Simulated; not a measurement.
An input:

```yaml
crystal:
  lattice:
    - [2.6642909916, 0.0, 0.0]
    - [-1.3321454958, 2.3073436818, 0.0]
    - [0.0, 0.0, 4.1955711055]
  atoms:
    - { symbol: Os, position: [0.3333333333, 0.6666666667, 0.25] }
    - { symbol: Os, position: [0.6666666667, 0.3333333333, 0.75] }
hamiltonian:
  xc: r2scan
  pseudopotentials:
    kind: paw
    paw:
      Os: "pseudopotentials/Os.paw"
basis:
  ecutwfc: 500
  fft_grid_basis: typed
kpoints:
  mp_grid: { grid: [22, 22, 12], shift: [0, 0, 0] }
magnetization:
  spin_polarized: false
scf:
  occupations: { method: fermi_dirac, width: 0.1 }
output:
  stress: true
```

Terminal output

```
Engine: dft, x86_64-unknown-linux-gnu
Pseudopotentials: kind: paw
Pseudopotential: Os, paw, valence charge 16, recommended cutoff 500 eV (meta_gga) 
Functional definition: r2SCAN
  parameter k0 = 0.174
  parameter k1 = 0.065
  parameter a1 = 4.9479
  exchange = r2scan_x(k0 = k0, k1 = k1, a1 = a1)
  correlation = r2scan_c
Crystal: 2 atoms, lattice volume = 25.792 Å³
Basis set: ecut = 500 eV, 627 PW (Γ), exchange–correlation on 80×80×128 points (64 copies of the dense FFT grid, shifted against one another)
Bands: 20, of which v1, the nominal top of the filled ones, is band 16 counted from 1 (15 counted from 0)
Symmetry: 24 space group operations
Space group: P63/mmc (ITA 194), of the structure as read, at distance tolerance 3.0e-5 Å
k-points: 364 of 5808
Non-local potential: Os, projectors of the file, l = 0: 3, l = 1: 2, l = 2: 2, l = 3: 1
PAW form: soft (Blöchl's): semilocal exchange-correlation on the pseudo side does not see the compensation charge
PAW frozen core: Os, regenerated for the run's functional (the file was generated under x = pbe(κ = 0.804, μ = 0.2195149727645171), c = pbe(β = 0.06672455060314922))
PAW one-centre angular grid: Os, 590 points (default); XC on 160 Gauss nodes
Initial density: superposition of atomic densities (neutral atoms: chi_scale 0, normalization atom), corrected by the library's trained network
Initial wavefunctions: pseudopotential atomic-orbital guess
Functional: x = r2scan, c = r2scan; τ floored in thin density (d = 2e-4 eV/Å³)
SCF iter   1: F=—  HF=-22794.934882 eV  |F-HF|=—  |Δ(HF+E_count)|=         —  Δρ=1.14e-2  dr2=6.77e-3  dr2_τ=5.98e-2  ethr=1.77e-3  ⟨swp⟩=4.8  Hψ=29747  notcnv=0
SCF iter   2: F=—  HF=-22794.997551 eV  |F-HF|=—  |Δ(HF+E_count)|=   6.27e-2  Δρ=7.01e-3  dr2=2.69e-3  dr2_τ=5.19e-4  ethr=2.12e-5  ⟨swp⟩=2.0  Hψ=13904  notcnv=0
SCF iter   3: F=—  HF=-22795.003280 eV  |F-HF|=—  |Δ(HF+E_count)|=   5.73e-3  Δρ=9.05e-4  dr2=1.68e-4  dr2_τ=2.36e-5  ethr=8.41e-6  ⟨swp⟩=3.0  Hψ=13007  notcnv=0
SCF iter   4: F=—  HF=-22795.003362 eV  |F-HF|=—  |Δ(HF+E_count)|=   8.27e-5  Δρ=4.37e-4  dr2=2.83e-5  dr2_τ=3.61e-6  ethr=5.25e-7  ⟨swp⟩=2.0  Hψ=10227  notcnv=0
SCF iter   5: F=—  HF=-22795.003413 eV  |F-HF|=—  |Δ(HF+E_count)|=   5.12e-5  Δρ=1.62e-4  dr2=4.75e-6  dr2_τ=7.74e-7  ethr=8.83e-8  ⟨swp⟩=2.0  Hψ=10221  notcnv=0
SCF iter   6: F=-22795.003419 eV  HF=-22795.003419 eV  |F-HF|=9.24e-8  |Δ(HF+E_count)|=   5.51e-6  Δρ=1.90e-5  dr2=5.05e-8  dr2_τ=4.47e-9  ethr=3.13e-10  ⟨swp⟩=3.4  Hψ=31139  notcnv=0
SCF 1 converged in 6 iterations: F = -22795.003419 eV  dr2 = 5.05e-8
SCF converged after 6 iterations
Free energy (F): -22795.003419 eV
Harris-Foulkes:  -22795.003419 eV  (|F-HF|=9.24e-8)
Internal energy: -22794.971124 eV  (E = F + TS)
E sigma→0 (E₀):  -22794.987272 eV
Entropy (-TS):   -0.032295 eV (-16.147 meV/atom)
Fermi energy:    28.455217 eV
--- Per-component energies (eV) ---
  E_band       = -88.991084
  E_kinetic    = 1134.884924
  E_local      = -1408.958563  (includes V_loc(G=0)·N_el)
  E_nonlocal   = -0.908459
  E_hartree    = 608.736450
  E_xc         = -509.251875
  E_vxc        = -633.191943  (∫ρ·V_xc dr)
  E_paw        = -18079.513224  (= ΣΔE_a)
  E_vpaw       = -435.201144  (= ΣTr[D̂ρ^β])
  E_aug_tail   = -0.000314  (compensation charges beyond the density's cutoff)
  E_vtau       = 36.911402  (kinetic-family band-sum trace: ∫τ·v_τ [+ j·A + Jᵃ·Aᵃ] dr)
  E_ewald      = -4539.190038
  E_core_change = -0.770026  (= ΣΔE_core)
  E_smearing   = -0.032295  (= −TS)
  E_closure    = 0.000000  (closes the sum)
  Σ components = -22795.003419   (vs F -22795.003419, Δ=0.00e0)
--- Stress (GPa, compression-positive) ---
       42.040499       0.000000      -0.000000
        0.000000      42.040499      -0.000000
       -0.000000      -0.000000      46.371379
  P = ⅓ Tr σ = 43.4841 GPa (434.841 kbar)
```

Timing: the r2SCAN equation of state behind this (2 atoms in its input) took 28 s of wall time on one thread (processor not recorded). The program was a development build.
